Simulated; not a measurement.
input.yaml

```yaml
crystal:
  lattice:
    - [-2.5909407619, 2.9670992583, 1.4267935141]
    - [2.9670992583, -2.5909407619, 1.4267935141]
    - [2.7700290927, 2.7700290927, -0.737858539]
  atoms:
    - { symbol: Au, position: [0.0114745961, 0.9885254039, 0.0] }
    - { symbol: Au, position: [0.7385254039, 0.2614745961, 0.5] }
hamiltonian:
  xc: blyp
  pseudopotentials:
    kind: paw
    paw:
      Au: "pseudopotentials/Au.paw"
basis:
  ecutwfc: 420
  fft_grid_basis: typed
kpoints:
  mp_grid: { grid: [13, 13, 9], shift: [0, 0, 0] }
magnetization:
  spin_polarized: false
scf:
  occupations: { method: fermi_dirac, width: 0.1 }
  lower_state_search: "off"
output:
  stress: true
  write_density: true
  write_potential: true
  elf: true
  volumetric_format: npy
```

Terminal output

```
Engine: dft, aarch64-unknown-linux-gnu
Pseudopotentials: kind: paw
Pseudopotential: Au, paw, valence charge 19, recommended cutoff 420 eV (normal) 
Functional definition: BLYP
  parameter beta = 0.0042
  parameter a = 0.04918
  parameter b = 0.132
  parameter c = 0.2533
  parameter d = 0.349
  exchange = b88_x(beta = beta)
  correlation = lyp_c(a = a, b = b, c = c, d = d)
Crystal: 2 atoms, lattice volume = 45.476 Å³
Basis set: ecut = 420 eV, 885 PW (Γ), exchange–correlation on 60×60×54 points (8 copies of the dense FFT grid, shifted against one another)
Bands: 23, of which v1, the nominal top of the filled ones, is band 19 counted from 1 (18 counted from 0)
Symmetry: 4 space group operations
Space group: C2/c (ITA 15), of the structure as read, at distance tolerance 3.6e-5 Å
k-points: 413 of 1521
Non-local potential: Au, projectors of the file, l = 0: 3, l = 1: 2, l = 2: 2, l = 3: 1
PAW form: soft (Blöchl's): semilocal exchange-correlation on the pseudo side does not see the compensation charge
PAW frozen core: Au, regenerated for the run's functional, and the local potential with it (the file was generated under x = pbe(κ = 0.804, μ = 0.2195149727645171), c = pbe(β = 0.06672455060314922))
PAW one-centre angular grid: Au, 590 points (default); XC on 64 Gauss nodes
Initial density: superposition of atomic densities (neutral atoms: chi_scale 0, normalization atom), corrected by the library's trained network
Initial wavefunctions: pseudopotential atomic-orbital guess
Functional: x = b88, c = lyp
SCF iter   1: F=—  HF=-26351.945595 eV  |F-HF|=—  |Δ(HF+E_count)|=         —  Δρ=3.82e-3  dr2=5.00e-3  ethr=1.77e-3  ⟨swp⟩=5.5  Hψ=36585  notcnv=0
SCF iter   2: F=—  HF=-26351.947402 eV  |F-HF|=—  |Δ(HF+E_count)|=   1.81e-3  Δρ=2.48e-3  dr2=2.33e-3  ethr=1.31e-5  ⟨swp⟩=2.2  Hψ=16366  notcnv=0
SCF iter   3: F=—  HF=-26351.947841 eV  |F-HF|=—  |Δ(HF+E_count)|=   4.39e-4  Δρ=3.68e-4  dr2=5.20e-5  ethr=6.14e-6  ⟨swp⟩=2.4  Hψ=13145  notcnv=0
SCF iter   4: F=—  HF=-26351.947895 eV  |F-HF|=—  |Δ(HF+E_count)|=   5.38e-5  Δρ=9.77e-5  dr2=4.56e-6  ethr=1.37e-7  ⟨swp⟩=2.0  Hψ=13365  notcnv=0
SCF iter   5: F=—  HF=-26351.947900 eV  |F-HF|=—  |Δ(HF+E_count)|=   4.64e-6  Δρ=2.61e-5  dr2=3.43e-7  ethr=1.20e-8  ⟨swp⟩=2.0  Hψ=13248  notcnv=0
SCF iter   6: F=-26351.947900 eV  HF=-26351.947900 eV  |F-HF|=1.18e-8  |Δ(HF+E_count)|=   2.16e-7  Δρ=1.01e-5  dr2=4.21e-8  ethr=2.63e-10  ⟨swp⟩=9.2  Hψ=65696  notcnv=0
SCF 1 converged in 6 iterations: F = -26351.947900 eV  dr2 = 4.21e-8
SCF converged after 6 iterations
Free energy (F): -26351.947900 eV
Harris-Foulkes:  -26351.947900 eV  (|F-HF|=1.18e-8)
Internal energy: -26351.927062 eV  (E = F + TS)
E sigma→0 (E₀):  -26351.937481 eV
Entropy (-TS):   -0.020838 eV (-10.419 meV/atom)
Fermi energy:    14.143077 eV
--- Per-component energies (eV) ---
  E_band       = -624.328233
  E_kinetic    = 1206.829665
  E_local      = -4368.329449  (includes V_loc(G=0)·N_el)
  E_nonlocal   = 143.489155
  E_hartree    = 1825.097930
  E_xc         = -447.304713
  E_vxc        = -537.927129  (∫ρ·V_xc dr)
  E_paw        = -19473.486734  (= ΣΔE_a)
  E_vpaw       = -718.603314  (= ΣTr[D̂ρ^β])
  E_aug_tail   = 0.002640  (compensation charges beyond the density's cutoff)
  E_ewald      = -5238.510141
  E_core_change = 0.284584  (= ΣΔE_core)
  E_smearing   = -0.020838  (= −TS)
  E_closure    = 0.000000  (closes the sum)
  Σ components = -26351.947900   (vs F -26351.947900, Δ=0.00e0)
--- Stress (GPa, compression-positive) ---
       -5.107083      -0.102127      -0.127908
       -0.102127      -5.107083      -0.127908
       -0.127908      -0.127908      -6.202112
  P = ⅓ Tr σ = -5.4721 GPa (-54.721 kbar)
--- Band table (eV; the first three rows and the last of 413) ---
  k-point 0: bands = ["-90.5233", "-90.5168", "-41.9421", "-41.9326", "-41.8866", "-41.8741", "-41.8564", "-41.8501", "6.9788", "9.2123", "9.4172", "9.5438", "9.8891", "11.6684", "11.7198", "11.8752", "12.1122", "12.2861", "12.9456", "17.9556", "18.3628", "19.2851", "25.4976"]
  k-point 1: bands = ["-90.5231", "-90.5170", "-41.9397", "-41.9301", "-41.8862", "-41.8745", "-41.8592", "-41.8526", "7.1153", "9.1775", "9.4366", "9.7062", "9.8827", "11.5075", "11.5974", "12.0489", "12.1909", "12.2298", "12.7956", "16.5349", "18.6835", "20.5889", "25.8051"]
  k-point 2: bands = ["-90.5225", "-90.5176", "-41.9327", "-41.9230", "-41.8851", "-41.8756", "-41.8670", "-41.8598", "7.5099", "9.1160", "9.6027", "9.8699", "10.0191", "11.3140", "11.4009", "11.9157", "12.2779", "12.4114", "12.4488", "14.7126", "19.5291", "21.9258", "26.1691"]
  k-point 412: bands = ["-90.5201", "-90.5200", "-41.9470", "-41.9447", "-41.8827", "-41.8781", "-41.8480", "-41.8456", "8.7005", "8.7699", "9.9197", "10.0582", "11.3168", "11.4201", "11.5642", "11.6431", "12.0622", "12.1371", "13.4530", "14.2624", "15.2990", "16.1369", "29.7396"]
```

The BLYP equation of state behind this (2 atoms in its input) took 13 s of wall time on 2 threads of Arm Neoverse V2. The host was shared with other jobs. The program was a development build.
